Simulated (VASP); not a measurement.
# SiGe (P6_3/mmc) in VASP: notebook

Aim: see how the results for SiGe move with the level of theory and the settings. Levels: HSE06, PBE. Tasks: single point.

Everything below comes from runs of VASP 6.6.1. Logs are shortened: lines on timing, memory, paths and dates and some standing lists are left out, and cuts for length are marked.

### 1 The crystal as given

The structure is hexagonal, space group P6_3/mmc (No. 194). The conventional cell has a = 3.686 Å, b = 3.686 Å, c = 6.131 Å, α = 90.00°, β = 90.00°, γ = 120.00°. Around Ge (site symmetry -3m) lie 6 Si at 2.62 Å. Si (site symmetry -6m2) has 6 Ge at 2.62 Å as nearest neighbours.

The cell was built by a generator and needn't be a form met in nature.

### 2 Single point, HSE06

Input file POSCAR:

```
SiGe
1.0
    3.6862437509      0.0000000000      0.0000000000
   -1.8431218755      3.1923807328      0.0000000000
    0.0000000000      0.0000000000      6.1306785931
Ge Si
2 2
Direct
    0.0000000000      0.0000000000      0.0000000000
    0.0000000000      0.0000000000      0.5000000000
    0.3333333333      0.6666666667      0.2500000000
    0.6666666667      0.3333333333      0.7500000000
```

Input file INCAR.step1:

```
PREC = Accurate
ENCUT = 520
EDIFF = 1E-5
ISMEAR = -1
SIGMA = 0.02
LREAL = F
LASPH = T
NELM = 100
ALGO = Normal
ISIF = 2
LWAVE = T
LCHARG = F
GGA = PE
NBANDS = 26
```

Input file INCAR.step2:

```
PREC = Accurate
ENCUT = 520
EDIFF = 1E-6
ISMEAR = -1
SIGMA = 0.02
LREAL = F
LASPH = T
NELM = 100
ALGO = Normal
ISIF = 2
LWAVE = F
LCHARG = F
GGA = PE
LHFCALC = T
HFSCREEN = 0.2079
PRECFOCK = Normal
ISTART = 1
NBANDS = 26
```

Input file KPOINTS:

```
regular mesh
0
Gamma
  6 6 2
```

Potentials or basis: VASP PAW PBE potentials, release 64 (Ge_d, Si).

Started as:

```sh
$ cat potpaw_PBE.64/Ge_d/POTCAR potpaw_PBE.64/Si/POTCAR > POTCAR
$ cp INCAR.step1 INCAR
$ mpirun -np 1 vasp_std > vasp.out
$ cp INCAR.step2 INCAR
$ mpirun -np 1 vasp_std > vasp.out
```

OUTCAR:

```text
PREC = Accurate
   ENCUT = 520
   EDIFF = 1E-6
   ISMEAR = -1
   LREAL = F
   LASPH = T
   NELM = 100
   ISIF = 2
   GGA = PE
   LHFCALC = T
   HFSCREEN = 0.2079
   PRECFOCK = Normal
   ISTART = 1

 ion  position               nearest neighbor table
   1  0.000  0.000  0.000-   3 2.62   4 2.62   4 2.62   3 2.62   4 2.62   3 2.62
   2  0.000  0.000  0.500-   3 2.62   4 2.62   4 2.62   3 2.62   4 2.62   3 2.62
   3  0.333  0.667  0.250-   1 2.62   2 2.62   1 2.62   2 2.62   1 2.62   2 2.62
   4  0.667  0.333  0.750-   1 2.62   2 2.62   1 2.62   2 2.62   1 2.62   2 2.62

  LATTYP: Found a hexagonal cell.
 ALAT       =     3.6862437509
 C/A-ratio  =     1.6631234957

  Lattice vectors:

 A1 = (   3.6862437509,   0.0000000000,   0.0000000000)
 A2 = (  -1.8431218755,   3.1923807328,   0.0000000000)
 A3 = (   0.0000000000,   0.0000000000,   6.1306785931)

Analysis of symmetry for initial positions (statically):
=====================================================================
 Subroutine PRICEL returns:
 Original cell was already a primitive cell.

 Routine SETGRP: Setting up the symmetry group for a
 hexagonal supercell.

 Subroutine GETGRP returns: Found 24 space group operations
 (whereof 12 operations were pure point group operations)
 out of a pool of 24 trial point group operations.

The static configuration has the point symmetry D_3d.
 The point group associated with its full space group is D_6h.

Analysis of symmetry for dynamics (positions and initial velocities):
=====================================================================
 Subroutine PRICEL returns:
 Original cell was already a primitive cell.

 Routine SETGRP: Setting up the symmetry group for a
 hexagonal supercell.

 Subroutine GETGRP returns: Found 24 space group operations
 (whereof 12 operations were pure point group operations)
 out of a pool of 24 trial point group operations.

The dynamic configuration has the point symmetry D_3d.
 The point group associated with its full space group is D_6h.

 Subroutine INISYM returns: Found 24 space group operations
 (whereof 12 operations are pure point group operations),
 and found     1 'primitive' translations

[... 90 lines left out ...]
   NSW    =      0    number of steps for IOM
   IBRION =     -1    ionic relax: 0-MD 1-quasi-New 2-CG
   NFREE  =      0    steps in history (QN), initial steepest desc. (CG)
   ISIF   =      2    stress and relaxation
   ISYM   =      3    0-nonsym 1-usesym 2-fastsym
   POTIM  = 0.5000    time-step for ionic-motion
   TEBEG  =    0.0;   TEEND  =   0.0 temperature during run
   PSTRESS=    0.0 pullay stress
   NELECT =      36.0000    total number of electrons
   NUPDOWN=      -1.0000    fix difference up-down
   EMIN   =  10.00;   EMAX   =-10.00  energy-range for DOS
   EFERMI =   0.00;   METHOD = LEGACY
   ISMEAR =    -1;   SIGMA  =   0.02  broadening in eV -4-tet -1-fermi 0-gaus
   EFERMI_NEDOS =   21; number of points for ismear=-14 and -15
   IALGO  =     38    algorithm
   IMIX   =      1    mixing-type and parameters
     AMIX     =   0.40;   BMIX     =  1.00
     AMIX_MAG =   1.60;   BMIX_MAG =  1.00
  volume/ion in A,a.u.               =      18.04       121.71
  Fermi-wavevector in a.u.,A,eV,Ry     =   1.298494  2.453798 22.940597  1.686086
  Thomas-Fermi vector in A             =   2.429819
   LORBIT       =      0    0 simple, 1 ext, 2 COOP (PROOUT), +10 PAW based schemes
   GGA     = PE    functional components
   LHFCALC =     T    Hartree Fock is set to
   PRECFOCK=normal    Normal, Fast or Accurate (Low or Medium for compatibility)
   ENCUT4O =  -1.0   cutoff for four orbital integrals eV
   NKREDX  =     1    reduce k-point grid by
   NKREDY  =     1    reduce k-point grid by
   NKREDZ  =     1    reduce k-point grid by
   AEXX    =    0.2500 exact exchange contribution
   HFSCREEN=    0.2079 screening length (either q_TF or 0.3 A-1)
   HFSCREENC=   0.2079 screening length for correlation (either q_TF or 0.3 A-1)
   ENCUTFOCK=  -1.0 apply spherical cutoff to Coloumb kernel
   IVDW    =     0    specifies the selected vdW correction
   LEPSILON=     F    determine dielectric tensor
   LRPA    =     F    only Hartree local field effects (RPA)
 non-spin polarized calculation
  energy-cutoff  :      520.00
  volume of cell :       72.15
 maximum number of plane-waves:      1965
 NGX is ok and might be reduce to    28
  NGX = 24; NGY = 24; NGZ = 36

 number of electron      36.0000026 magnetization

 Free energy of the ion-electron system (eV)
  ---------------------------------------------------
  ext. energy  EPLUGINS =         0.00000000
  ---------------------------------------------------
  free energy    TOTEN  =       -21.43179816 eV

  energy without entropy =      -21.42946051  energy(sigma->0) =      -21.43062934

 E-fermi :   7.2374     XC(G=0):  -8.8941

 val. band max:        6.8599690591   @ k =   0.1667   0.1667   0.0000
 cond. band min:       7.2524060021   @ k =   0.1667   0.0000   0.0000
 fundamental gap:      0.3924369431
 Fermi energy:         7.2373879190

 k-point     1 :       0.0000    0.0000    0.0000
  band No.  band energies     occupation
      1     -20.9066      2.00000
      2     -20.8880      2.00000
      3     -20.8880      2.00000
      4     -20.8623      2.00000
      5     -20.8623      2.00000
      6     -20.8422      2.00000
[... 395 lines left out ...]
     25      15.4117      0.00000
     26      15.4117      0.00000

------------------------ aborting loop because EDIFF is reached ----------------------------------------

  FORCE on cell =-STRESS in cart. coord.  units (eV):
  Direction    XX          YY          ZZ          XY          YZ          ZX
  --------------------------------------------------------------------------------------
  -------------------------------------------------------------------------------------
  Total       -0.3053351     -0.3053351     -0.7639684      0.0000000     -0.0000000      0.0000000
  in kB       -6.7807862     -6.7807862    -16.9659697      0.0000000     -0.0000000      0.0000000
  external PRESSURE =     -10.1758474 kB  Pullay stress =       0.0000000 kB

 VOLUME and BASIS-vectors are now :
 -----------------------------------------------------------------------------
  energy-cutoff  :      520.00
  volume of cell :       72.15
      direct lattice vectors                 reciprocal lattice vectors
     3.686243751  0.000000000  0.000000000     0.271278859  0.156622922  0.000000000
    -1.843121876  3.192380733  0.000000000     0.000000000  0.313245845  0.000000000
     0.000000000  0.000000000  6.130678593     0.000000000  0.000000000  0.163114080

 POSITION                                       TOTAL-FORCE (eV/Angst)
 -----------------------------------------------------------------------------------
      0.00000      0.00000      0.00000         0.000000     -0.000000     -0.000000
      0.00000      0.00000      3.06534        -0.000000     -0.000000     -0.000000
     -0.00000      2.12825      1.53267         0.000000     -0.000000      0.000000
      1.84312      1.06413      4.59801        -0.000000      0.000000      0.000000
 -----------------------------------------------------------------------------------
    total drift:                                0.000003      0.000001     -0.000004

  FREE ENERGIE OF THE ION-ELECTRON SYSTEM (eV)
  ---------------------------------------------------
  free  energy   TOTEN  =       -21.4317981646 eV

  energy  without entropy=      -21.4294605115  energy(sigma->0) =      -21.43062934
```

OSZICAR.step1:

```text
N       E                     dE             d eps       ncg     rms          rms(c)
DAV:   1     0.256568138827E+03    0.25657E+03   -0.17570E+04   866   0.314E+03
DAV:   2     0.216842800209E+02   -0.23488E+03   -0.22648E+03   744   0.654E+02
DAV:   3    -0.170579395391E+02   -0.38742E+02   -0.38190E+02   834   0.148E+02
DAV:   4    -0.185143039070E+02   -0.14564E+01   -0.14470E+01   906   0.309E+01
DAV:   5    -0.185444493378E+02   -0.30145E-01   -0.30133E-01   872   0.511E+00    0.405E+00
DAV:   6    -0.185121280860E+02    0.32321E-01   -0.33611E-02  1010   0.233E+00    0.233E+00
DAV:   7    -0.184960115286E+02    0.16117E-01   -0.28760E-02   970   0.189E+00    0.175E-01
DAV:   8    -0.184960314057E+02   -0.19877E-04   -0.44301E-03   944   0.917E-01    0.888E-02
DAV:   9    -0.184960788770E+02   -0.47471E-04   -0.20207E-04   982   0.127E-01    0.254E-02
DAV:  10    -0.184960819113E+02   -0.30342E-05   -0.38032E-05   834   0.788E-02
   1 F= -.18496082E+02 E0= -.18494769E+02  d E =-.262645E-02
```

Wall time 51 min (1 thread of Intel Xeon 6975P-C (Granite Rapids), shared host); peak memory 0.32 GiB.

What came out:

| Item | Value |
| --- | --- |
| Free energy | -21.4318 eV |
| Pressure | -1.0 GPa |
| Band gap on the k mesh | none (metal or under the smearing width) |

Levels at points of the mesh, in eV from the Fermi level:
```csv
k point,band 16,band 17,band 18,band 19,band 20,band 21
"(0.00, 0.00, 0.00)",0.48,0.76,1.23,1.23,3.18,3.18
"(0.50, 0.00, 0.00)",-5.40,-3.42,0.70,0.93,1.06,1.79
"(0.00, 0.00, 0.50)",0.09,0.09,0.09,2.43,2.43,3.57
"(0.50, 0.00, 0.50)",-2.29,-1.82,-1.82,-1.66,-1.66,2.65
```

Caveat: the k mesh is coarse (spacing up to 0.51 Å⁻¹), so the values aren't converged, least of all with exact exchange; the PAW data sets were made with another functional, which shifts forces and pressure a little.

### 3 Single point, PBE

Input file INCAR:

```
PREC = Accurate
ENCUT = 520
EDIFF = 1E-6
ISMEAR = -1
SIGMA = 0.02
LREAL = F
LASPH = T
NELM = 100
ALGO = Fast
ISIF = 2
LWAVE = F
LCHARG = F
GGA = PE
NBANDS = 26
```

Input file KPOINTS:

```
regular mesh
0
Gamma
  6 6 4
```

POSCAR is that of step 2.

Potentials or basis: VASP PAW PBE potentials, release 64 (Ge_d, Si).

Started as:

```sh
$ cat potpaw_PBE.64/Ge_d/POTCAR potpaw_PBE.64/Si/POTCAR > POTCAR
$ mpirun -np 1 vasp_std > vasp.out
```

Wall time 17 s (1 thread of Intel Xeon 6975P-C (Granite Rapids), shared host); peak memory 0.19 GiB.

The run converged. Its results:

| Item | Value |
| --- | --- |
| Free energy | -18.3268 eV |
| Pressure | 1.5 GPa |
| Band gap on the k mesh | none (metal or under the smearing width) |

Stress tensor (GPa, compression positive):
```
0.50 0.00 0.00
0.00 0.50 0.00
0.00 0.00 3.64
```

Levels at points of the mesh, in eV from the Fermi level:
```
           k point  band 14  band 15  band 16  band 17  band 18  band 19  band 20  band 21  band 22  band 23
(0.00, 0.00, 0.00)    -0.58    -0.58     0.40     0.44     1.18     1.18     2.86     2.86     3.05     4.75
(0.50, 0.00, 0.00)    -5.65    -5.64    -4.67    -2.87     0.53     0.87     1.04     1.59     2.86     3.78
(0.00, 0.00, 0.50)    -4.71     0.21     0.21     0.21     0.21     2.05     2.05     3.21     3.21     3.21
(0.50, 0.00, 0.50)    -7.79    -1.89    -1.89    -1.64    -1.64    -1.44    -1.44     2.36     2.36     5.41
```
